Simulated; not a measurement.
The calculation used an electronic-structure code, DFT PBE, scalar-relativistic, plane waves, PAW. Settings: cutoff 420 eV, Γ-centred meshes spaced at most about 0.3 Å⁻¹, and about 0.25 Å⁻¹ or finer for metals (2π included), Gaussian smearing. No spin polarisation in the final relaxations.

All energies are static (0 K, no zero-point motion).

Two forms of SrInH₃ were relaxed alike.

1.

```xyz
5
Lattice="2.6559 -3.5566 0.0000 2.6559 3.5566 0.0000 0.0000 0.0000 4.1977" Properties=species:S:1:pos:R:3 pbc="T T T"
Sr    0.0000    0.0000    2.0989
In    2.6559    0.0000    0.0000
H     1.3279   -1.7783    0.0000
H     1.3279    1.7783    0.0000
H     2.6559    0.0000    2.0989
```

2.

```xyz
5
Lattice="4.0807 0.0000 0.0000 -2.0403 3.5340 0.0000 0.0000 0.0000 7.0217" Properties=species:S:1:pos:R:3 pbc="T T T"
Sr    0.0000    0.0000    0.0000
In    0.0000    0.0000    3.5108
H     2.0403    0.0000    3.5108
H    -1.0202    1.7670    3.5108
H     1.0202    1.7670    3.5108
```

Question: Which would you expect to be lower, and how large is the difference?

Answer: Cell 1 is lower, by 0.59 eV/atom. Cell 1 has space group Cmmm (No. 65), 15.9 Å³/atom and no gap on its mesh; cell 2 has space group P6/mmm (No. 191), 20.3 Å³/atom and no gap. Counting H atoms around In and Sr (those within 1.25 times the shortest such distance or 1.15 times the sum of covalent radii; a plus sign parts nearer from farther groups; the shortest distance is added where it is long for a bond), cell 1 has Sr 2+8, In 6 and cell 2 has Sr 12+12 from 4.1 Å, In 6. The denser one is the lower, and pressure would at first widen the difference. Even the lower one lies +0.05 eV/atom against the reference forms of the elements (uncorrected), a margin that errors in the energy of the gaseous reference can exceed. In cell 1, Sr is surrounded by 2 H at 2.66 Å, 8 H at 3.05 Å and 4 In at 3.39 Å; In is surrounded by 6 H at 2.10–2.22 Å and 4 Sr at 3.39 Å; around H on a site of symmetry 2/m lie 2 In at 2.22 Å; 1 more site not described. In cell 2, Sr is surrounded by 2 In at 3.51 Å; In is surrounded by 6 H at 2.04 Å and 2 Sr at 3.51 Å; H is surrounded by 2 In at 2.04 Å and 4 H at 2.04 Å. Both come from invented guesses. A third cell relaxed alike, in P4mm, lies 29 meV/atom below the lower of the two.

With hydrogen, zero-point motion can shift such differences by 10 meV/atom or more. Cells relaxed within their symmetry can be saddle points.

Timing: 3 of the runs behind this (PBE cell relaxation; inputs of 5 atoms) needed 27 s to 2.5 min of wall time each, on one thread of Arm Neoverse V2. Launch command: `dft run input.yaml --threads 1 --pin off --max-ram 2560MiB --backend cpu --events-out ev --progress --plain --runs-dir out`. The hosts were shared, so the times are rough. The program was a development build.
